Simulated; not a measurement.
The elements of this relaxed trial crystal are hidden behind letters.

```
lattice vectors (Å)
   4.3531    0.0000    0.0000
  -2.1766    3.7699    0.0000
   0.0000    0.0000   14.1605
fractional positions
X 0.0000 0.0000 0.7489
Z 0.0000 0.0000 0.2513
Z 0.3333 0.6667 0.9975
Z 0.3333 0.6667 0.5058
Q 0.0000 0.0000 0.9329
Q 0.0000 0.0000 0.4411
Q 0.3333 0.6667 0.6954
Q 0.3333 0.6667 0.1872
```

The calculation used DFT PBE, scalar-relativistic, plane waves, PAW. The final run on the 8-atom cell used 420 eV, a Γ-centred 6×6×2 mesh, 0.02 eV smearing and no spin polarisation.

```
Space group                              : P3m1 (No. 156)
Conventional cell                        : a = 4.353 Å, c = 14.161 Å
Volume per atom                          : 29.05 Å³
Density                                  : 4.84 g/cm³
Energy over the elements                 : −0.785 eV/atom
Gap on the 6×6×2 mesh of the 8-atom cell : 0.87 eV
```

Energies are uncorrected and count from the elements' standard states at the same level.

Problem. X is an s-block element of period 3, Z is a d-block element of period 5 and Q is a p-block element of period 4. Which elements are they?

Solution. X = Mg, Z = Cd, Q = Se, so the formula is MgCd3Se4. Density times volume gives a mean mass of 4.84 × 29.05/1.6605 = 84.7 u per atom, and this set has 84.7 u. Around Mg lie 4 Se at 2.61–2.63 Å; around Cd on its first site lie 4 Se at 2.67–2.69 Å; around Se on its first site lie 1 Mg at 2.61 Å and 3 Cd at 2.67 Å; 5 more sites not described. Other sets within the hints have nearly the same mass, so mass alone doesn't settle it; this one was computed.

Kohn–Sham gaps at this level usually fall short of measured ones. A structure relaxed within its symmetry needn't be a true minimum.

Of two of the runs behind this (PBE cell relaxation; inputs of 8 atoms), the shorter took 41 s of wall time and the longer 2.5 min, on one thread of Arm Neoverse V1. Launch command: `dft run input.yaml --threads 1 --pin off --max-ram 2560MiB --backend cpu --events-out ev --progress --plain --runs-dir out`. The hosts were shared, and the program was a development build.
